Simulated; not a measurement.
## Li₆ZnO₄: ¹⁷O NMR of the central transition

Cell: a Materials Project structure (computed, not necessarily an observed phase), ions relaxed with PBE at fixed cell.

Space group P4_2/nmc:1 (No. 137); a = 6.4790, c = 4.6069 Å.

| site | Wyckoff | site symmetry | x | y | z |
| --- | --- | --- | --- | --- | --- |
| Li1 | 4d | 2mm. | 0.0000 | 0.5000 | 0.4592 |
| Li3 | 8f | ..2 | 0.2825 | 0.7175 | 0.5000 |
| Zn | 2b | -4m2 | 0.5000 | 0.5000 | 0.0000 |
| O | 8g | .m. | 0.7358 | 0.0000 | 0.2803 |

One atom of each set is listed.

Method: Kohn–Sham DFT, r2SCAN, plane waves and PAW, scalar-relativistic, 500 eV cutoff, Γ-centred 3×3×5 k-points, Fermi–Dirac smearing 0.02 eV.

¹⁷O has I = 5/2 and Q = -25.58 mb (Pyykkö 2018); at 23.5 T its Larmor frequency is ν₀ = 135.7 MHz. Only the quadrupole interaction is simulated: positions count from each site's isotropic chemical shift, and J coupling is left out, as are shift anisotropy and dipolar coupling, which fast spinning averages.

(1) What does the ¹⁷O spectrum (fast magic-angle spinning) show for each site?

Results:

(1) 

| site | first shell | C_Q (MHz) | η | P_Q (MHz) | δ_QIS (ppm) | breadth (kHz) |
| --- | --- | --- | --- | --- | --- | --- |
| O | 6 Li at 1.88–2.09 Å, 1 Zn at 1.99 Å | -2.22 | 0.17 | 2.23 | -1.61 | 0.492 |

δ_QIS = −(ν_Q²/30ν₀²)[I(I+1) − 3/4](1 + η²/3) × 10⁶ ppm with ν_Q = 3|C_Q|/[2I(2I−1)]; it falls as 1/B₀² in ppm, and the breadth as 1/B₀ in kHz.

At O V_zz points along its one bond to Zn (within 3°).

Hardware: 1 thread of Intel Xeon 6975P-C (Granite Rapids) (x86_64; 16 cores open to the job, memory cap 2.5 GiB, no GPU), a shared host with a load of 1.1 a core. Wall time 16 s, CPU time 16 s, peak memory 0.93 GiB.
